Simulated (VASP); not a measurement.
# ZrS2 in VASP: further runs

Runs on ZrS2. Level: PBE+D3(BJ). Tasks: single point.

Program: VASP 6.6.1. These are calculated values, not measurements. Logs are shortened: lines on timing, memory, paths and dates and some standing lists are left out, and cuts for length are marked.

### Step 1. The cell of the first run

The cell holds a slab with vacuum, 6 atoms: a = 3.541 Å, b = 3.541 Å, c = 23.803 Å, α = 90.00°, β = 90.00°, γ = 120.00°.

The cell was built by a generator and needn't be a form met in nature.

### Step 2. Single point, PBE+D3(BJ) (upper layer slid by (2/6, 4/6) of the cell)

File INCAR:

```
PREC = Accurate ; ENCUT = 520
EDIFF = 1E-7 ; ISMEAR = 0
SIGMA = 0.05 ; LREAL = F
LASPH = T ; NELM = 100
ALGO = Normal ; ISIF = 2
LWAVE = F ; LCHARG = F
LDIPOL = T ; IDIPOL = 3
DIPOL = 0.5 0.5 0.391 ; GGA = PE
IVDW = 12 ; NBANDS = 33
```

File KPOINTS:

```
regular mesh
0
Gamma
  9 9 1
```

File POSCAR:

```
ZrS2
1.0
    3.5414308611      0.0000000000      0.0000000000
   -1.7707154305      3.0669690914      0.0000000000
    0.0000000000      0.0000000000     23.8027964278
Zr S
2 4
Direct
    0.0000000000      0.0000000000      0.2552514838
    1.0000000000      2.0000000000      0.5258666711
    0.3333333333      0.6666666667      0.3214495506
    0.3333333333      0.6666666667      0.1890534170
    0.6666666667      1.3333333333      0.5920647379
    0.6666666667      1.3333333333      0.4596686044
```

Potentials or basis: VASP PAW PBE potentials, release 64 (Zr_sv, S).

Run with:

```
cat potpaw_PBE.64/Zr_sv/POTCAR potpaw_PBE.64/S/POTCAR > POTCAR
mpirun -np 1 vasp_std > vasp.out
```

OUTCAR:

```text
PREC = Accurate
   ENCUT = 520
   EDIFF = 1E-7
   ISMEAR = 0
   LREAL = F
   LASPH = T
   NELM = 100
   ISIF = 2
   GGA = PE
   IVDW = 12
 IVDW          = 12

 ion  position               nearest neighbor table
   1  0.000  0.000  0.255-   3 2.58   4 2.58   3 2.58   4 2.58   3 2.58   4 2.58
   2  0.000  0.000  0.526-   6 2.58   6 2.58   6 2.58   5 2.58   5 2.58   5 2.58
   3  0.333  0.667  0.321-   1 2.58   1 2.58   1 2.58
   4  0.333  0.667  0.189-   1 2.58   1 2.58   1 2.58
   5  0.667  0.333  0.592-   2 2.58   2 2.58   2 2.58
   6  0.667  0.333  0.460-   2 2.58   2 2.58   2 2.58

  LATTYP: Found a hexagonal cell.
 ALAT       =     3.5414308611
 C/A-ratio  =     6.7212370822

  Lattice vectors:

 A1 = (   3.5414308611,   0.0000000000,   0.0000000000)
 A2 = (  -1.7707154305,   3.0669690914,   0.0000000000)
 A3 = (   0.0000000000,   0.0000000000,  23.8027964278)

Analysis of symmetry for initial positions (statically):
=====================================================================
 Subroutine PRICEL returns:
 Original cell was already a primitive cell.

 Routine SETGRP: Setting up the symmetry group for a
 hexagonal supercell.

 Subroutine GETGRP returns: Found 12 space group operations
 (whereof  6 operations were pure point group operations)
 out of a pool of 24 trial point group operations.

The static configuration has the point symmetry C_3v.
 The point group associated with its full space group is D_3d.

Analysis of symmetry for dynamics (positions and initial velocities):
=====================================================================
 Subroutine PRICEL returns:
 Original cell was already a primitive cell.

 Routine SETGRP: Setting up the symmetry group for a
 hexagonal supercell.

 Subroutine GETGRP returns: Found 12 space group operations
 (whereof  6 operations were pure point group operations)
 out of a pool of 24 trial point group operations.

The dynamic configuration has the point symmetry C_3v.
 The point group associated with its full space group is D_3d.

 Subroutine INISYM returns: Found 12 space group operations
 (whereof  6 operations are pure point group operations),
 and found     1 'primitive' translations

----------------------------------------------------------------------------------------

                                     Primitive cell

  volume of cell :     258.5331

  direct lattice vectors                    reciprocal lattice vectors
     3.541430861  0.000000000  0.000000000     0.282371742  0.163027401  0.000000000
    -1.770715430  3.066969091  0.000000000     0.000000000  0.326054802  0.000000000
     0.000000000  0.000000000 23.802796428     0.000000000  0.000000000  0.042011870

  length of vectors
     3.541430861  3.541430861 23.802796428     0.326054802  0.326054802  0.042011870

  position of ions in fractional coordinates (direct lattice)
     0.000000000  0.000000000  0.255251484
     0.000000000  0.000000000  0.525866671
     0.333333333  0.666666667  0.321449551
     0.333333333  0.666666667  0.189053417
     0.666666667  0.333333333  0.592064738
     0.666666667  0.333333333  0.459668604

  ion indices of the primitive-cell ions
   primitive index   ion index
                 1           1
                 2           2
                 3           3
                 4           4
                 5           5
                 6           6

----------------------------------------------------------------------------------------

 KPOINTS: regular mesh

Automatic generation of k-mesh.
 Grid dimensions read from file:
 generate k-points for:    9    9    1

 Generating k-lattice:

  Cartesian coordinates                     Fractional coordinates (reciprocal lattice)
     0.031374638  0.018114156  0.000000000     0.111111111  0.000000000  0.000000000
     0.000000000  0.036228311  0.000000000     0.000000000  0.111111111  0.000000000
     0.000000000  0.000000000  0.042011870     0.000000000  0.000000000  1.000000000

  Length of vectors
     0.036228311  0.036228311  0.042011870

  Shift w.r.t. Gamma in fractional coordinates (k-lattice)
     0.000000000  0.000000000  0.000000000

 Subroutine IBZKPT returns following result:
 ===========================================

 Found     12 irreducible k-points:

 Following reciprocal coordinates:
            Coordinates               Weight
  0.000000  0.000000  0.000000      1.000000
  0.111111 -0.000000  0.000000      6.000000
  0.222222 -0.000000  0.000000      6.000000
  0.333333 -0.000000  0.000000      6.000000
  0.444444 -0.000000  0.000000      6.000000
  0.111111  0.111111  0.000000      6.000000
  0.222222  0.111111  0.000000     12.000000
  0.333333  0.111111  0.000000     12.000000
  0.444444  0.111111  0.000000      6.000000
  0.222222  0.222222  0.000000      6.000000
  0.333333  0.222222  0.000000     12.000000
  0.333333  0.333333  0.000000      2.000000
   k-points           NKPTS =     12   k-points in BZ     NKDIM =     12   number of bands    NBANDS=     33
   number of dos      NEDOS =    301   number of ions     NIONS =      6
   total plane-waves  NPLWV = 141120
   dimension x,y,z NGX =    28 NGY =   28 NGZ =  180
   dimension x,y,z NGXF=    56 NGYF=   56 NGZF=  360
   ions per type =               2   4
   NGX,Y,Z   is equivalent  to a cutoff of  13.14, 13.14, 12.57 a.u.
   NGXF,Y,Z  is equivalent  to a cutoff of  26.29, 26.29, 25.14 a.u.
 SYSTEM =  unknown system
   PREC   = accura    normal or accurate (medium, high low for compatibility)
   ISTART =      0    job   : 0-new  1-cont  2-samecut
   ICHARG =      2    charge: 1-file 2-atom 10-const
   ISPIN  =      1    spin polarized calculation?
   LNONCOLLINEAR =      F non collinear calculations
   LSORBIT =      F    spin-orbit coupling
   LASPH  =      T    aspherical Exc in radial PAW
   ENCUT  =  520.0 eV  38.22 Ry    6.18 a.u.   6.58  6.58 44.26*2*pi/ulx,y,z
   NELM   =    100;   NELMIN=  2; NELMDL= -5     # of ELM steps
   EDIFF  = 0.1E-06   stopping-criterion for ELM
   LREAL  =      F    real-space projection
   EDIFFG = 0.1E-05   stopping-criterion for IOM
   NSW    =      0    number of steps for IOM
   IBRION =     -1    ionic relax: 0-MD 1-quasi-New 2-CG
   NFREE  =      0    steps in history (QN), initial steepest desc. (CG)
   ISIF   =      2    stress and relaxation
   ISYM   =      2    0-nonsym 1-usesym 2-fastsym
   POTIM  = 0.5000    time-step for ionic-motion
   TEBEG  =    0.0;   TEEND  =   0.0 temperature during run
   PSTRESS=    0.0 pullay stress
   NELECT =      48.0000    total number of electrons
   NUPDOWN=      -1.0000    fix difference up-down
   EMIN   =  10.00;   EMAX   =-10.00  energy-range for DOS
   EFERMI =   0.00;   METHOD = LEGACY
   ISMEAR =     0;   SIGMA  =   0.05  broadening in eV -4-tet -1-fermi 0-gaus
   EFERMI_NEDOS =   21; number of points for ismear=-14 and -15
   IALGO  =     38    algorithm
   IMIX   =      4    mixing-type and parameters
     AMIX     =   0.40;   BMIX     =  1.00
     AMIX_MAG =   1.60;   BMIX_MAG =  1.00
  volume/ion in A,a.u.               =      43.09       290.78
  Fermi-wavevector in a.u.,A,eV,Ry     =   0.933935  1.764881 11.867465  0.872234
  Thomas-Fermi vector in A             =   2.060688
   LORBIT       =      0    0 simple, 1 ext, 2 COOP (PROOUT), +10 PAW based schemes
   GGA     = PE    functional components
   LHFCALC =     F    Hartree Fock is set to
   AEXX    =    0.0000 exact exchange contribution
   IVDW    =    12    specifies the selected vdW correction
   LEPSILON=     F    determine dielectric tensor
   LRPA    =     F    only Hartree local field effects (RPA)
 non-spin polarized calculation
 Gauss-broadening in eV      SIGMA  =   0.05
  energy-cutoff  :      520.00
  volume of cell :      258.53
 maximum number of plane-waves:      7073
 NGX is ok and might be reduce to    28
   NGX = 13   NGY = 13   NGZ = 89

 dipolmoment           0.000000      0.000000      0.000005 electrons x Angstroem

 number of electron      47.9999998 magnetization

 dipolmoment           0.000000      0.000000     -0.000000 electrons x Angstroem

 Free energy of the ion-electron system (eV)
  ---------------------------------------------------
  ext. energy  EPLUGINS =         0.00000000
  ---------------------------------------------------
  free energy    TOTEN  =       -41.73239756 eV

  energy without entropy =      -41.73239756  energy(sigma->0) =      -41.73239756

 E-fermi :  -0.5246     XC(G=0):  -5.4448

 val. band max:       -0.8126008316   @ k =   0.1111   0.1111   0.0000
 cond. band min:      -0.0047695241   @ k =   0.4444  -0.0000   0.0000
 fundamental gap:      0.8078313076
 Fermi energy:        -0.5245839468

 k-point     1 :       0.0000    0.0000    0.0000
  band No.  band energies     occupation
      1     -49.4664      2.00000
      2     -49.4664      2.00000
      3     -27.4916      2.00000
      4     -27.4915      2.00000
      5     -27.3899      2.00000
      6     -27.3899      2.00000
[... 25 lines left out ...]
     32       2.9534      0.00000
     33       2.9748      0.00000

 k-point     2 :       0.1111   -0.0000    0.0000
  band No.  band energies     occupation
      1     -49.4630      2.00000
      2     -49.4630      2.00000
      3     -27.4823      2.00000
      4     -27.4822      2.00000
      5     -27.4321      2.00000
      6     -27.4321      2.00000
[... 25 lines left out ...]
     32       3.0667      0.00000
     33       3.1369      0.00000

 k-point     3 :       0.2222   -0.0000    0.0000
  band No.  band energies     occupation
      1     -49.4542      2.00000
      2     -49.4542      2.00000
      3     -27.5371      2.00000
      4     -27.5371      2.00000
      5     -27.4586      2.00000
      6     -27.4586      2.00000
[... 25 lines left out ...]
     32       3.3727      0.00000
     33       3.7553      0.00000

 k-point     4 :       0.3333   -0.0000    0.0000
  band No.  band energies     occupation
      1     -49.4442      2.00000
      2     -49.4442      2.00000
      3     -27.6537      2.00000
      4     -27.6537      2.00000
      5     -27.4480      2.00000
      6     -27.4480      2.00000
[... 25 lines left out ...]
     32       3.7681      0.00000
     33       4.3434      0.00000

 k-point     5 :       0.4444   -0.0000    0.0000
  band No.  band energies     occupation
      1     -49.4377      2.00000
      2     -49.4377      2.00000
      3     -27.7282      2.00000
      4     -27.7282      2.00000
      5     -27.4649      2.00000
      6     -27.4649      2.00000
[... 25 lines left out ...]
     32       4.0504      0.00000
     33       4.6065      0.00000

 k-point     6 :       0.1111    0.1111    0.0000
  band No.  band energies     occupation
      1     -49.4569      2.00000
      2     -49.4568      2.00000
      3     -27.5020      2.00000
      4     -27.5020      2.00000
      5     -27.4658      2.00000
      6     -27.4657      2.00000
[... 25 lines left out ...]
     32       3.2609      0.00000
     33       3.6831      0.00000

 k-point     7 :       0.2222    0.1111    0.0000
  band No.  band energies     occupation
      1     -49.4475      2.00000
      2     -49.4475      2.00000
      3     -27.6041      2.00000
      4     -27.6041      2.00000
      5     -27.4519      2.00000
      6     -27.4519      2.00000
[... 25 lines left out ...]
     32       3.5063      0.00000
     33       4.3279      0.00000

 k-point     8 :       0.3333    0.1111    0.0000
  band No.  band energies     occupation
      1     -49.4392      2.00000
      2     -49.4392      2.00000
      3     -27.6916      2.00000
      4     -27.6916      2.00000
      5     -27.4812      2.00000
      6     -27.4812      2.00000
[... 25 lines left out ...]
     32       3.9366      0.00000
     33       4.5751      0.00000

 k-point     9 :       0.4444    0.1111    0.0000
  band No.  band energies     occupation
      1     -49.4360      2.00000
      2     -49.4359      2.00000
      3     -27.7257      2.00000
      4     -27.7257      2.00000
      5     -27.4927      2.00000
      6     -27.4927      2.00000
[... 25 lines left out ...]
     32       4.2122      0.00000
     33       4.4588      0.00000

 k-point    10 :       0.2222    0.2222    0.0000
  band No.  band energies     occupation
      1     -49.4398      2.00000
      2     -49.4398      2.00000
      3     -27.6608      2.00000
      4     -27.6608      2.00000
      5     -27.5045      2.00000
      6     -27.5045      2.00000
[... 25 lines left out ...]
     32       3.8025      0.00000
     33       4.7198      0.00000

 k-point    11 :       0.3333    0.2222    0.0000
  band No.  band energies     occupation
      1     -49.4348      2.00000
      2     -49.4348      2.00000
      3     -27.6885      2.00000
      4     -27.6885      2.00000
      5     -27.5478      2.00000
      6     -27.5478      2.00000
[... 25 lines left out ...]
     32       4.2471      0.00000
     33       4.6297      0.00000

 k-point    12 :       0.3333    0.3333    0.0000
  band No.  band energies     occupation
      1     -49.4331      2.00000
      2     -49.4331      2.00000
      3     -27.6607      2.00000
      4     -27.6607      2.00000
      5     -27.6009      2.00000
      6     -27.6009      2.00000
[... 25 lines left out ...]
     32       4.3738      0.00000
     33       4.8782      0.00000

------------------------ aborting loop because EDIFF is reached ----------------------------------------

 vacuum level on the upper side and lower side of the slab       (xc-potential included)        -0.060        -0.060

 Edisp (eV)   -1.76291

 E8    (eV) :    -0.7702

  FORCE on cell =-STRESS in cart. coord.  units (eV):
  Direction    XX          YY          ZZ          XY          YZ          ZX
  --------------------------------------------------------------------------------------
  -------------------------------------------------------------------------------------
  Total      -0.27574    -0.27574    -0.68572    -0.00000     0.00000     0.00000
  in kB      -1.70883    -1.70883    -4.24952    -0.00000     0.00000     0.00000
  external pressure =       -2.56 kB  Pullay stress =        0.00 kB

 VOLUME and BASIS-vectors are now :
 -----------------------------------------------------------------------------
  energy-cutoff  :      520.00
  volume of cell :      258.53
      direct lattice vectors                 reciprocal lattice vectors
     3.541430861  0.000000000  0.000000000     0.282371742  0.163027401  0.000000000
    -1.770715430  3.066969091  0.000000000     0.000000000  0.326054802  0.000000000
     0.000000000  0.000000000 23.802796428     0.000000000  0.000000000  0.042011870

 POSITION                                       TOTAL-FORCE (eV/Angst)
 -----------------------------------------------------------------------------------
      0.00000      0.00000      6.07570        -0.000000     -0.000000      0.063676
      0.00000      0.00000     12.51710        -0.000000      0.000000     -0.063676
     -0.00000      2.04465      7.65140        -0.000000      0.000000      0.056781
     -0.00000      2.04465      4.50000        -0.000000      0.000000      0.002149
      1.77072      1.02232     14.09280         0.000000     -0.000000     -0.002149
      1.77072      1.02232     10.94140         0.000000     -0.000000     -0.056781
 -----------------------------------------------------------------------------------
    total drift:                               -0.000000      0.000000     -0.000021

  FREE ENERGIE OF THE ION-ELECTRON SYSTEM (eV)
  ---------------------------------------------------
  free  energy   TOTEN  =       -43.4953055155 eV

  energy  without entropy=      -43.4953055155  energy(sigma->0) =      -43.49530552

 vacuum level on the upper side and lower side of the slab         5.798         5.798
```

Wall time 2.8 min (1 thread of Intel Xeon Platinum 8488C (Sapphire Rapids), shared host); peak memory 0.4 GiB.

Results:

```yaml
Free_energy: -43.4953 eV
Largest_force: 0.064 eV/Å
Band_gap_on_the_k_mesh: 0.81 eV, indirect (least direct gap 1.10 eV)
Dispersion_energy_per_atom: -0.294 eV
```

Forces on the atoms (eV/Å):
```
Zr   0.000  0.000  0.064
Zr   0.000  0.000 -0.064
S    0.000  0.000  0.057
S    0.000  0.000  0.002
S    0.000  0.000 -0.002
S    0.000  0.000 -0.057
```

Levels at points of the mesh, in eV from the valence-band top:
| k point | band 21 | band 22 | band 23 | band 24 | band 25 | band 26 | band 27 | band 28 |
| --- | --- | --- | --- | --- | --- | --- | --- | --- |
| (0.00, 0.00, 0.00) | -0.75 | -0.73 | -0.73 | -0.12 | 2.13 | 2.46 | 3.64 | 3.64 |

### Step 3. Single point, PBE+D3(BJ) (upper layer slid by (0/6, 2/6) of the cell)

File INCAR:

```
SYSTEM = ZrS2
PREC     = Accurate       ! precision mode
ENCUT    = 520            ! plane-wave cutoff, eV
EDIFF    = 1E-7           ! SCF threshold, eV
ISMEAR   = 0              ! smearing method
SIGMA    = 0.05           ! smearing width, eV
LREAL    = .False.        ! projectors in reciprocal space
LASPH    = .True.         ! aspherical terms in the spheres
NELM     = 100            ! most SCF steps
ALGO     = Fast           ! electronic algorithm
ISIF     = 2              ! what is computed and relaxed
LWAVE    = .False.        ! write WAVECAR
LCHARG   = .False.        ! write CHGCAR
LDIPOL   = .True.       
IDIPOL   = 3            
DIPOL    = 0.5 0.5 0.391
GGA      = PE             ! functional
IVDW     = 12             ! dispersion correction
NBANDS   = 33             ! bands
```

File KPOINTS:

```
Automatic mesh
0
Gamma
  9 9 1
  0 0 0
```

File POSCAR:

```
ZrS2
1.0
    3.5414308611      0.0000000000      0.0000000000
   -1.7707154305      3.0669690914      0.0000000000
    0.0000000000      0.0000000000     23.8027964278
Zr S
2 4
Direct
    0.0000000000      0.0000000000      0.2552514838
    0.6666666667      1.6666666667      0.5258666711
    0.3333333333      0.6666666667      0.3214495506
    0.3333333333      0.6666666667      0.1890534170
    0.3333333333      1.0000000000      0.5920647379
    0.3333333333      1.0000000000      0.4596686044
```

Potentials or basis: VASP PAW PBE potentials, release 64 (Zr_sv, S).

Run with:

```
cat potpaw_PBE.64/Zr_sv/POTCAR potpaw_PBE.64/S/POTCAR > POTCAR
mpirun -np 1 vasp_std > vasp.out
```

Wall time 14 min (1 thread of Intel Xeon Platinum 8488C (Sapphire Rapids), shared host); peak memory 0.54 GiB.

The run converged. Its results:

```
Free energy                : -43.4725 eV
Largest force              : 0.057 eV/Å
Band gap on the k mesh     : 0.70 eV, indirect (least direct gap 0.99 eV)
Dispersion energy per atom : -0.294 eV
```

Forces in eV/Å, atoms in the order of the input:
```
Zr  -0.001 -0.007  0.057
Zr   0.001  0.007 -0.057
S    0.026 -0.044  0.000
S   -0.009  0.014 -0.003
S    0.009 -0.014  0.003
S   -0.026  0.044  0.000
```

Levels at points of the mesh, in eV from the valence-band top:
| k point | band 20 | band 21 | band 22 | band 23 | band 24 | band 25 | band 26 | band 27 | band 28 | band 29 |
| --- | --- | --- | --- | --- | --- | --- | --- | --- | --- | --- |
| (0.00, 0.00, 0.00) | -0.83 | -0.82 | -0.81 | -0.81 | -0.17 | 2.04 | 2.40 | 3.57 | 3.59 | 3.64 |
